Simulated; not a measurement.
Input

```yaml
crystal:
  lattice:
    - [-1.1720529854, 1.1720529854, 1.1720529854]
    - [1.1720529854, -1.1720529854, 1.1720529854]
    - [1.1720529854, 1.1720529854, -1.1720529854]
  atoms:
    - { symbol: C, position: [0.0, 0.0, 0.0] }
hamiltonian:
  xc: pbesol
  pseudopotentials:
    kind: paw
    paw:
      C: "pseudopotentials/C.paw"
basis:
  ecutwfc: 420
  fft_grid_basis: typed
kpoints:
  mp_grid: { grid: [31, 31, 31], shift: [0, 0, 0] }
magnetization:
  spin_polarized: false
scf:
  occupations: { method: fermi_dirac, width: 0.1 }
```

and its output:

```
Warning: the record states the generating functional pbe (its physics header spells it `PBE`), which answers neither for hamiltonian.xc's functional nor for the pbesol family's — results may be inconsistent (PPs are generated against a specific XC)
Engine: dft, aarch64-unknown-linux-gnu
Pseudopotentials: kind: paw
Pseudopotential: C, paw, valence charge 4, recommended cutoff 420 eV (normal) 
Functional definition: PBEsol
  exchange = pbesol_x
  correlation = pbesol_c
Crystal: 1 atoms, lattice volume = 6.440 Å³
Basis set: ecut = 420 eV, 135 PW (Γ)
Bands: 6, of which v1, the nominal top of the filled ones, is band 2 counted from 1 (1 counted from 0)
Symmetry: 48 space group operations
Space group: Im-3m (ITA 229), of the structure as read, at distance tolerance 1.9e-5 Å
k-points: 816 of 29791
Non-local potential: C, projectors of the file, l = 0: 2, l = 1: 2, l = 2: 1
PAW form: soft (Blöchl's): semilocal exchange-correlation on the pseudo side does not see the compensation charge
PAW frozen core: C, regenerated for the run's functional, and the local potential with it (the file was generated under x = pbe(κ = 0.804, μ = 0.2195149727645171), c = pbe(β = 0.06672455060314922))
PAW one-centre angular grid: C, 110 points (default); XC on 64 Gauss nodes
Initial density: superposition of atomic densities (neutral atoms: chi_scale 0, normalization atom), corrected by the library's trained network
Initial wavefunctions: pseudopotential atomic-orbital guess
Functional: x = pbesol(κ = 0.804, μ = 0.12345679012345678), c = pbesol(β = 0.046)
SCF iter   1: F=—  HF=-242.469867 eV  |F-HF|=—  |Δ(HF+E_count)|=         —  Δρ=7.38e-3  dr2=2.05e-3  ethr=1.77e-3  ⟨swp⟩=4.9  Hψ=37585  notcnv=0
SCF iter   2: F=—  HF=-242.468989 eV  |F-HF|=—  |Δ(HF+E_count)|=   8.78e-4  Δρ=3.24e-3  dr2=3.90e-4  ethr=5.12e-5  ⟨swp⟩=1.0  Hψ=11424  notcnv=0
SCF iter   3: F=—  HF=-242.468871 eV  |F-HF|=—  |Δ(HF+E_count)|=   1.17e-4  Δρ=3.57e-4  dr2=4.48e-6  ethr=9.76e-6  ⟨swp⟩=2.1  Hψ=6377  notcnv=0
SCF iter   4: F=—  HF=-242.468870 eV  |F-HF|=—  |Δ(HF+E_count)|=   1.69e-6  Δρ=7.09e-5  dr2=1.71e-7  ethr=1.12e-7  ⟨swp⟩=2.3  Hψ=6328  notcnv=0
iter 5 did not close the SCF: its close was put off for the readings that it lacked (scf_convergence_deferred on its scf_iter line)
SCF iter   5: F=-242.468870 eV  HF=-242.468870 eV  |F-HF|=1.95e-9  |Δ(HF+E_count)|=   2.13e-8  Δρ=1.27e-5  dr2=5.85e-9  ethr=4.28e-9  ⟨swp⟩=2.0  Hψ=6203  notcnv=0
SCF iter   6: F=-242.468870 eV  HF=-242.468870 eV  |F-HF|=3.32e-11  |Δ(HF+E_count)|=   1.34e-9  Δρ=1.43e-6  dr2=7.90e-11  ethr=1.46e-10  ⟨swp⟩=1.0  Hψ=13575  notcnv=0
SCF 1 converged in 6 iterations: F = -242.468870 eV  dr2 = 7.90e-11
SCF converged after 6 iterations
Free energy (F): -242.468870 eV
Harris-Foulkes:  -242.468870 eV  (|F-HF|=3.32e-11)
Internal energy: -242.457360 eV  (E = F + TS)
E sigma→0 (E₀):  -242.463115 eV
Entropy (-TS):   -0.011510 eV (-11.510 meV/atom)
Fermi energy:    12.154739 eV
--- Per-component energies (eV) ---
  E_band       = 18.658256
  E_kinetic    = 80.116522
  E_local      = -36.321032  (includes V_loc(G=0)·N_el)
  E_nonlocal   = 28.133025
  E_hartree    = 4.454249
  E_xc         = -46.517737
  E_vxc        = -57.766933  (∫ρ·V_xc dr)
  E_paw        = -93.499454  (= ΣΔE_a)
  E_vpaw       = -4.411859  (= ΣTr[D̂ρ^β])
  E_aug_tail   = 0.000003  (compensation charges beyond the density's cutoff)
  E_ewald      = -178.844036
  E_core_change = 0.021101  (= ΣΔE_core)
  E_smearing   = -0.011510  (= −TS)
  E_closure    = 0.000000  (closes the sum)
  Σ components = -242.468870   (vs F -242.468870, Δ=0.00e0)
```

Run time: the run behind this took 1.6 s of wall time on 2 threads (processor not recorded). The program was a development build.
